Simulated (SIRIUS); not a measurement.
Crystal: TePt.

```
Pt Te
1.0
     3.55919    0.00000    0.00000
     0.00000    3.55919    0.00000
     0.00000    0.00000    3.55919
Pt Te
1 1
Direct
  0.00000 0.00000 0.00000
  0.50000 0.50000 0.50000
```

Measurements of this composition are mostly on another form, of space group No. 166.

Base run:

```yaml
Program: SIRIUS 7.10.0
Functional: BLYP
Potentials_or_basis: PseudoDojo 0.4.1 PBE standard (scalar relativistic)
Cutoff: 1152 eV
Density_cutoff: 4606 eV
k_mesh: 7 × 7 × 7
Occupations: fermi-dirac, width 0.05 eV
Spin: no spin polarisation
```

Its results: band gap on the k mesh none (metal or under the smearing width); pressure -1.9 GPa.

**Question.** The run is repeated on the same cell with these changes: functional from BLYP to AM05; libxc names from ["XC_GGA_X_B88", "XC_GGA_C_LYP"] to ["XC_GGA_X_AM05", "XC_GGA_C_AM05"]. What comes out?

**Answer.** Band gap on the k mesh none (metal or under the smearing width); pressure -14.8 GPa.

Caveats: the potentials were made for another functional, which shifts forces and pressure.

Wall-clock times with 2 atoms in the input: BLYP single point, 54 s; AM05 single point, 57 s. They ran on one thread of Arm Neoverse V2. Each time covers all that its run computed. The hosts were shared with other jobs, which can slow a run.
